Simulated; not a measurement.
An input:

```yaml
crystal:
  lattice:
    - [2.6842597011, 0.0, 0.0]
    - [-1.3421298506, 2.3246370915, 0.0]
    - [0.0, 0.0, 4.3526614852]
  atoms:
    - { symbol: Ir, position: [0.3333333333, 0.6666666667, 0.25] }
    - { symbol: Ir, position: [0.6666666667, 0.3333333333, 0.75] }
hamiltonian:
  xc: rpbe
  pseudopotentials:
    kind: paw
    paw:
      Ir: "pseudopotentials/Ir.paw"
basis:
  ecutwfc: 420
  fft_grid_basis: typed
kpoints:
  mp_grid: { grid: [15, 15, 8], shift: [0, 0, 0] }
magnetization:
  spin_polarized: false
scf:
  occupations: { method: fermi_dirac, width: 0.1 }
  lower_state_search: "off"
output:
  stress: true
```

Terminal output

```
Engine: dft, x86_64-unknown-linux-gnu
Pseudopotentials: kind: paw
Pseudopotential: Ir, paw, valence charge 17, recommended cutoff 420 eV (normal) 
Functional definition: RPBE
  parameter kappa = 0.804
  parameter beta = 0.06672455060314922
  exchange = rpbe_x(kappa = kappa, mu = beta*pi^2/3)
  correlation = pbe_c(beta = beta)
Crystal: 2 atoms, lattice volume = 27.160 Å³
Basis set: ecut = 420 eV, 549 PW (Γ)
Bands: 21, of which v1, the nominal top of the filled ones, is band 17 counted from 1 (16 counted from 0)
Symmetry: 24 space group operations
Space group: P63/mmc (ITA 194), of the structure as read, at distance tolerance 3.0e-5 Å
k-points: 135 of 1800
Non-local potential: Ir, projectors of the file, l = 0: 3, l = 1: 2, l = 2: 2, l = 3: 1
PAW form: soft (Blöchl's): semilocal exchange-correlation on the pseudo side does not see the compensation charge
PAW frozen core: Ir, regenerated for the run's functional, and the local potential with it (the file was generated under x = pbe(κ = 0.804, μ = 0.2195149727645171), c = pbe(β = 0.06672455060314922))
PAW one-centre angular grid: Ir, 590 points (default); XC on 64 Gauss nodes
Initial density: superposition of atomic densities (neutral atoms: chi_scale 0, normalization atom), corrected by the library's trained network
Initial wavefunctions: pseudopotential atomic-orbital guess
Functional: x = rpbe, c = pbe(β = 0.06672455060314922)
SCF iter   1: F=—  HF=-23897.170598 eV  |F-HF|=—  |Δ(HF+E_count)|=         —  Δρ=8.47e-3  dr2=4.39e-3  ethr=1.77e-3  ⟨swp⟩=4.7  Hψ=11262  notcnv=0
SCF iter   2: F=—  HF=-23897.175118 eV  |F-HF|=—  |Δ(HF+E_count)|=   4.52e-3  Δρ=5.01e-3  dr2=1.65e-3  ethr=1.29e-5  ⟨swp⟩=1.9  Hψ=4730  notcnv=0
SCF iter   3: F=—  HF=-23897.177242 eV  |F-HF|=—  |Δ(HF+E_count)|=   2.12e-3  Δρ=2.73e-4  dr2=5.87e-6  ethr=4.85e-6  ⟨swp⟩=2.0  Hψ=4024  notcnv=0
SCF iter   4: F=—  HF=-23897.177245 eV  |F-HF|=—  |Δ(HF+E_count)|=   3.13e-6  Δρ=5.33e-5  dr2=6.10e-7  ethr=1.73e-8  ⟨swp⟩=2.0  Hψ=4140  notcnv=0
iter 5 did not close the SCF: its close was put off for the readings that it lacked (scf_convergence_deferred on its scf_iter line)
SCF iter   5: F=-23897.177245 eV  HF=-23897.177245 eV  |F-HF|=8.35e-9  |Δ(HF+E_count)|=   1.84e-7  Δρ=9.66e-6  dr2=1.35e-8  ethr=1.79e-9  ⟨swp⟩=2.7  Hψ=5609  notcnv=0
SCF iter   6: F=-23897.177245 eV  HF=-23897.177245 eV  |F-HF|=1.64e-10  |Δ(HF+E_count)|=   4.34e-9  Δρ=2.55e-6  dr2=7.16e-10  ethr=3.96e-11  ⟨swp⟩=1.8  Hψ=8767  notcnv=0
SCF 1 converged in 6 iterations: F = -23897.177245 eV  dr2 = 7.16e-10
SCF converged after 6 iterations
Free energy (F): -23897.177245 eV
Harris-Foulkes:  -23897.177245 eV  (|F-HF|=1.64e-10)
Internal energy: -23897.106895 eV  (E = F + TS)
E sigma→0 (E₀):  -23897.142070 eV
Entropy (-TS):   -0.070350 eV (-35.175 meV/atom)
Fermi energy:    27.393332 eV
--- Per-component energies (eV) ---
  E_band       = -121.978067
  E_kinetic    = 1251.773885
  E_local      = -2033.237504  (includes V_loc(G=0)·N_el)
  E_nonlocal   = 143.943350
  E_hartree    = 790.520962
  E_xc         = -538.498223
  E_vxc        = -602.903225  (∫ρ·V_xc dr)
  E_paw        = -18473.840608  (= ΣΔE_a)
  E_vpaw       = -462.597496  (= ΣTr[D̂ρ^β])
  E_aug_tail   = 0.000124  (compensation charges beyond the density's cutoff)
  E_ewald      = -5037.705835
  E_core_change = -0.063044  (= ΣΔE_core)
  E_smearing   = -0.070350  (= −TS)
  E_closure    = 0.000000  (closes the sum)
  Σ components = -23897.177245   (vs F -23897.177245, Δ=0.00e0)
--- Stress (GPa, compression-positive) ---
       33.295793      -0.000000      -0.000000
       -0.000000      33.295793      -0.000000
       -0.000000      -0.000000      33.801755
  P = ⅓ Tr σ = 33.4644 GPa (334.644 kbar)
```

Run time: the RPBE equation of state behind this (2 atoms in its input) took 1.2 s (wall time) on 2 threads of Intel Xeon Platinum 8488C (Sapphire Rapids). The host was shared, so the time is rough. The program was a development build.
